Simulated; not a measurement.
# RaS (NiAs type): other levels of theory at one geometry

How much do the gap and the pressure of RaS (NiAs type) depend on the functional and spin–orbit coupling? This structure was made by substitution into a known type, so it needn't be the compound's stable form.

Method: DFT at several levels, plane waves, PAW.

1 further run of the same task is left out (it didn't finish).

**1. The starting structure**

Symmetry: P6_3/mmc, No. 194, hexagonal system. Conventional cell: a = 4.570 Å, b = 4.570 Å, c = 8.051 Å, α = 90.00°, β = 90.00°, γ = 120.00°. Ra (site symmetry -3m) is surrounded by 6 S at 3.32 Å. S (site symmetry -6m2) is surrounded by 6 Ra at 3.32 Å.

Coordinates:

```xyz
4
Lattice="4.5702 0.0000 0.0000 -2.2851 3.9579 0.0000 0.0000 0.0000 8.0508" Properties=species:S:1:pos:R:3 pbc="T T T"
Ra    0.0000    0.0000    0.0000
Ra    0.0000    0.0000    4.0254
S     0.0000    2.6386    2.0127
S     2.2851    1.3193    6.0381
```

This cell comes from an earlier session at PBE: 36.406 Å³/atom at -0.03 GPa, on a 8×8×4 mesh, gap on the mesh 2.49 eV.

Levels to run: PBE+SOC; r²SCAN; PBEsol; LDA. Hardware: 2 threads of an Arm CPU, shared host.

**2. PBE+SOC**

Contents of input.yaml:

```yaml
crystal:
  lattice:
    - [4.5701774525, 0.0, 0.0]
    - [-2.2850887263, 3.9578897736, 0.0]
    - [0.0, 0.0, 8.0508199047]
  atoms:
    - { symbol: Ra, position: [0.0, 0.0, 0.0] }
    - { symbol: Ra, position: [0.0, 0.0, 0.5] }
    - { symbol: S, position: [0.3333333333, 0.6666666667, 0.25] }
    - { symbol: S, position: [0.6666666667, 0.3333333333, 0.75] }
basis:
  ecutwfc: 600
  ecutrho_ratio: 5
kpoints:
  mp_grid: { grid: [8, 8, 4] }
hamiltonian:
  xc: pbe
scf:
  occupations: { method: gaussian, width: 0.05 }
output:
  forces: true
  stress: true
  eigenvalues: true
  populations: true
  dos: { projected: true, de: 0.02 }
magnetization:
  noncollinear: true
  spin_orbit: true
```

The log of the run (excerpt; [...] marks lines left out):

```text
Warning: RAYON_NUM_THREADS=2 ignored (pool sized by the plan → 2); use --threads N
[...]
Pseudopotentials: kind: paw_fr
Pseudopotential: Ra, paw, valence charge 20, recommended cutoff 540 eV (normal), Ra.paw
Pseudopotential: S, paw_fr, valence charge 6, recommended cutoff 420 eV (normal), S.paw#standard-fr
Functional definition: PBE
[...]
non-collinear run that drives no moment, with spin-orbit: no starting moment large enough to seed its density (crystal.atoms[].spin), no starting occupations that ask for one, no magnetisation constraint and no magnetic field, so the semilocal B_xc is pinned to zero
Crystal: 4 atoms, lattice volume = 145.625 Å³
Basis set: ecut = 600 eV, 4815 PW (Γ), exchange–correlation on 90×90×144 points (8 copies of the dense FFT grid, shifted against one another)
Bands: 64, of which v1, the nominal top of the filled ones, is band 52 counted from 1 (51 counted from 0)
Symmetry: 24 space group operations + 24 with time reversal
Magnetic group: BNS 194.264 (UNI 1494), of the structure as read, at distance tolerance 5.3e-5 Å
k-points: 30 of 256
Projection manifold: j_resolved (fully-relativistic pseudo-atomic orbitals)
[...]
SCF iter   1: F=—  HF=-32537.649597 eV  |F-HF|=—  |Δ(HF+E_count)|=         —  Δρ=2.18e-2  dr2=1.12e0  dr2_m=0.00e0 (ungated)  ethr=3.10e-3  |M|=0.00e0 ∫|m|=0.00e0 μB  |m|>n=0.0e0 m-floor=0.0e0 τ_xc=0.0e0  β_m=0.30  ⟨swp⟩=10.7  Hψ=5336  notcnv=0  defer=6
[...]
spin=Noncollinear: Resta preconditioning applied to the charge; magnetization (m_x, m_y, m_z) channels mix plain (no charge-response kernel on spin).
[...]
SCF iter   8: F=-32537.401678 eV  HF=-32537.401678 eV  |F-HF|=4.69e-8  |Δ(HF+E_count)|=   2.47e-6  Δρ=3.35e-6  dr2=3.20e-8  dr2_m=0.00e0 (ungated)  ethr=1.92e-10  |M|=0.00e0 ∫|m|=0.00e0 μB  |m|>n=0.0e0 m-floor=0.0e0 τ_xc=0.0e0  ⟨swp⟩=14.2  Hψ=5656  notcnv=0
[...]
SCF converged after 8 iterations
Magnetization: |M| = 0.0000 μB,  M = (+0.0000, +0.0000, +0.0000) μB
Absolute magnetization: 0.0000 μB (∫|m|)
  site 0: m = (+0.0000, +0.0000, +0.0000) μB, |m| = 0.0000 μB  (R = 1.37 Å)
  site 1: m = (+0.0000, +0.0000, +0.0000) μB, |m| = 0.0000 μB  (R = 1.37 Å)
  site 2: m = (+0.0000, +0.0000, +0.0000) μB, |m| = 0.0000 μB  (R = 1.37 Å)
  site 3: m = (+0.0000, +0.0000, +0.0000) μB, |m| = 0.0000 μB  (R = 1.37 Å)
Free energy (F): -32537.401678 eV
[...]
E sigma→0 (E₀):  -32537.401678 eV
Fermi energy:    8.253369 eV
[...]
--- Forces (eV/Å), atoms counted from 1 ---
  atom   1  Ra     0.00000000    -0.00000000    -0.00000000
  atom   2  Ra     0.00000000     0.00000000     0.00000000
  atom   3  S     -0.00000000    -0.00000000     0.00000000
  atom   4  S      0.00000000     0.00000000     0.00000000
[...]
--- Stress (GPa, compression-positive) ---
       -0.114201       0.000000       0.000000
        0.000000      -0.114201       0.000000
        0.000000       0.000000      -0.215734
  P = ⅓ Tr σ = -0.1480 GPa (-1.480 kbar)
--- Band table (eV; the first three rows and the last of 30) ---
[...]
--- Löwdin populations: 4 sites ---
  site symbol       q [e]
     0     Ra     18.4115
     1     Ra     18.4115
     2      S      7.3301
     3      S      7.3301
  spilling = 0.009937 (of n_electrons = 52.000000)
```

Run time: 1.8 min. Hardware: 2 threads of an Arm CPU, shared host; peak memory 2 GiB.

Read off: volume 36.406 Å³/atom, pressure -0.15 GPa, gap on the mesh 2.46 eV.

States per cell in windows of 1 eV (zero at the valence-band top), total and by projection:

```csv
from,to,total,S 3p,Ra 7s
-7,-6,0.00,0.00,0.00
-6,-5,0.00,0.00,0.00
-5,-4,0.00,0.00,0.00
-4,-3,0.00,0.00,0.00
-3,-2,0.00,0.00,0.00
-2,-1,3.95,3.24,0.47
-1,0,8.04,7.36,0.10
0,1,0.00,0.00,0.00
1,2,0.00,0.00,0.00
2,3,0.30,0.00,0.01
```

Below -7 eV the file holds 6.8 more states, down to its end at -9 eV.

**3. r²SCAN**

Edit input.yaml of step 2 so:

```diff
@@ -16,3 +16,3 @@
 hamiltonian:
-  xc: pbe
+  xc: r2scan
 scf:
@@ -24,5 +24 @@
   populations: true
-  dos: { projected: true, de: 0.02 }
-magnetization:
-  noncollinear: true
-  spin_orbit: true
```

The log of the run (excerpt; [...] marks lines left out):

```text
Warning: RAYON_NUM_THREADS=2 ignored (pool sized by the plan → 2); use --threads N
[...]
Pseudopotentials: kind: paw
[... 1 set-up line as earlier in the session ...]
Pseudopotential: S, paw, valence charge 6, recommended cutoff 500 eV (meta_gga), S.paw
Functional definition: r2SCAN
[...]
Crystal: 4 atoms, lattice volume = 145.625 Å³
Basis set: ecut = 600 eV, 4815 PW (Γ), exchange–correlation on 180×180×288 points (64 copies of the dense FFT grid, shifted against one another)
Bands: 32, of which v1, the nominal top of the filled ones, is band 26 counted from 1 (25 counted from 0)
Symmetry: 24 space group operations
Space group: P63/mmc (ITA 194), of the structure as read, at distance tolerance 5.3e-5 Å
k-points: 30 of 256
[...]
SCF iter   7: F=-32555.187775 eV  HF=-32555.187775 eV  |F-HF|=3.51e-8  |Δ(HF+E_count)|=   1.26e-6  Δρ=4.01e-6  dr2=3.74e-8  dr2_τ=1.06e-9  ethr=1.92e-10  ⟨swp⟩=8.8  Hψ=5264  notcnv=0
[...]
SCF converged after 7 iterations
Free energy (F): -32555.187775 eV
[...]
E sigma→0 (E₀):  -32555.187775 eV
Fermi energy:    8.244562 eV
[...]
--- Forces (eV/Å), atoms counted from 1 ---
  atom   1  Ra    -0.00000000     0.00000000     0.00000000
  atom   2  Ra    -0.00000000     0.00000000    -0.00000000
  atom   3  S     -0.00000000    -0.00000000     0.00000000
  atom   4  S      0.00000000     0.00000000     0.00000000
[...]
--- Stress (GPa, compression-positive) ---
       -0.104663       0.000000       0.000000
        0.000000      -0.104663       0.000000
        0.000000       0.000000      -0.285292
  P = ⅓ Tr σ = -0.1649 GPa (-1.649 kbar)
--- Band table (eV; the first three rows and the last of 30) ---
[...]
--- Löwdin populations: 4 sites ---
  site symbol       q [e]
     0     Ra     18.3919
     1     Ra     18.3919
     2      S      7.3655
     3      S      7.3655
  spilling = 0.009334 (of n_electrons = 52.000000)
```

Wall time 27 s (2 threads of an Arm CPU, shared host); peak memory 1.3 GiB.

In short: volume 36.406 Å³/atom, pressure -0.16 GPa, mesh gap 2.93 eV.

**4. PBEsol**

Edit input.yaml of step 3 so:

```diff
@@ -16,3 +16,3 @@
 hamiltonian:
-  xc: r2scan
+  xc: pbesol
 scf:
```

The log of the run (excerpt; [...] marks lines left out):

```text
Warning: RAYON_NUM_THREADS=2 ignored (pool sized by the plan → 2); use --threads N
[...]
[... 2 set-up lines as earlier in the session ...]
Pseudopotential: S, paw, valence charge 6, recommended cutoff 420 eV (normal), S.paw
Functional definition: PBEsol
[...]
Crystal: 4 atoms, lattice volume = 145.625 Å³
Basis set: ecut = 600 eV, 4815 PW (Γ), exchange–correlation on 90×90×144 points (8 copies of the dense FFT grid, shifted against one another)
Bands: 32, of which v1, the nominal top of the filled ones, is band 26 counted from 1 (25 counted from 0)
[... 2 set-up lines as earlier in the session ...]
k-points: 30 of 256
[...]
SCF iter   1: F=—  HF=-32148.534120 eV  |F-HF|=—  |Δ(HF+E_count)|=         —  Δρ=2.46e-2  dr2=1.52e0  ethr=3.10e-3  ⟨swp⟩=8.5  Hψ=4783  notcnv=0
[...]
SCF iter   7: F=-32148.053232 eV  HF=-32148.053231 eV  |F-HF|=1.03e-7  |Δ(HF+E_count)|=   9.90e-6  Δρ=8.89e-6  dr2=8.70e-8  ethr=1.92e-10  ⟨swp⟩=11.4  Hψ=6137  notcnv=0
[...]
SCF converged after 7 iterations
Free energy (F): -32148.053232 eV
[...]
E sigma→0 (E₀):  -32148.053232 eV
Fermi energy:    8.059908 eV
[...]
--- Forces (eV/Å), atoms counted from 1 ---
  atom   1  Ra    -0.00000000     0.00000000     0.00000000
  atom   2  Ra     0.00000000     0.00000000     0.00000000
  atom   3  S      0.00000000    -0.00000000     0.00000000
  atom   4  S      0.00000000     0.00000000     0.00000000
[...]
--- Stress (GPa, compression-positive) ---
       -1.688850       0.000000       0.000000
       -0.000000      -1.688850       0.000000
        0.000000       0.000000      -2.013229
  P = ⅓ Tr σ = -1.7970 GPa (-17.970 kbar)
--- Band table (eV; the first three rows and the last of 30) ---
[...]
--- Löwdin populations: 4 sites ---
  site symbol       q [e]
     0     Ra     18.4256
     1     Ra     18.4256
     2      S      7.3053
     3      S      7.3053
  spilling = 0.010349 (of n_electrons = 52.000000)
```

Wall time 16 s (2 threads of an Arm CPU, shared host); peak memory 0.77 GiB.

In short: volume 36.406 Å³/atom, pressure -1.80 GPa, gap on the mesh 2.35 eV.

**5. LDA**

Edit input.yaml of step 4 so:

```diff
@@ -16,3 +16,3 @@
 hamiltonian:
-  xc: pbesol
+  xc: lda
 scf:
```

The log of the run (excerpt; [...] marks lines left out):

```text
Warning: RAYON_NUM_THREADS=2 ignored (pool sized by the plan → 2); use --threads N
[...]
[... 3 set-up lines as earlier in the session ...]
Functional definition: SPW92
[...]
Crystal: 4 atoms, lattice volume = 145.625 Å³
Basis set: ecut = 600 eV, 4815 PW (Γ)
Bands: 32, of which v1, the nominal top of the filled ones, is band 26 counted from 1 (25 counted from 0)
[... 2 set-up lines as earlier in the session ...]
k-points: 30 of 256
[...]
SCF iter   1: F=—  HF=-31762.201764 eV  |F-HF|=—  |Δ(HF+E_count)|=         —  Δρ=2.38e-2  dr2=1.50e0  ethr=3.10e-3  ⟨swp⟩=8.6  Hψ=4796  notcnv=0
[...]
SCF iter   7: F=-31761.635651 eV  HF=-31761.635651 eV  |F-HF|=2.42e-8  |Δ(HF+E_count)|=   2.58e-6  Δρ=5.27e-6  dr2=4.48e-8  ethr=1.92e-10  ⟨swp⟩=11.5  Hψ=5832  notcnv=0
[...]
SCF converged after 7 iterations
Free energy (F): -31761.635651 eV
[...]
E sigma→0 (E₀):  -31761.635651 eV
Fermi energy:    7.867567 eV
[...]
--- Forces (eV/Å), atoms counted from 1 ---
  atom   1  Ra     0.00000000    -0.00000000     0.00000000
  atom   2  Ra    -0.00000000    -0.00000000     0.00000000
  atom   3  S     -0.00000000    -0.00000000     0.00000000
  atom   4  S      0.00000000     0.00000000     0.00000000
[...]
--- Stress (GPa, compression-positive) ---
       -2.727478       0.000000       0.000000
        0.000000      -2.727478       0.000000
        0.000000       0.000000      -3.225136
  P = ⅓ Tr σ = -2.8934 GPa (-28.934 kbar)
--- Band table (eV; the first three rows and the last of 30) ---
[...]
--- Löwdin populations: 4 sites ---
  site symbol       q [e]
     0     Ra     18.4326
     1     Ra     18.4326
     2      S      7.2944
     3      S      7.2944
  spilling = 0.010499 (of n_electrons = 52.000000)
```

It took 16 s on 2 threads of an Arm CPU, shared host; peak memory 0.72 GiB.

Read off: volume 36.406 Å³/atom, pressure -2.89 GPa, gap on the mesh 2.25 eV.

**6. All levels side by side**

| level | mesh | gap on the mesh (eV) | pressure (GPa) | time |
| --- | --- | --- | --- | --- |
| PBE | 8×8×4 | 2.49 | 0.0 | 66 s* |
| LDA | 8×8×4 | 2.25 | -2.9 | 16 s |
| PBEsol | 8×8×4 | 2.35 | -1.8 | 16 s |
| PBE+SOC | 8×8×4 | 2.46 | -0.1 | 1.8 min* |
| r²SCAN | 8×8×4 | 2.93 | -0.2 | 27 s |

Times are on 2 threads of an Arm CPU, shared host. * Includes bands or densities of states.

The pressure runs from -2.9 GPa (LDA) to 0.0 GPa (PBE); a negative pressure means that level wants a smaller cell, a positive one a larger cell. The gap is widest with r²SCAN (2.93 eV) and narrowest with LDA (2.25 eV). Spin–orbit coupling alone moves the gap by -0.04 eV. Total energies of different levels have different zeros and can't be compared.

The gaps are Kohn-Sham values of a semilocal functional, not quasiparticle or optical gaps. Such gaps usually fall short of the measured ones.
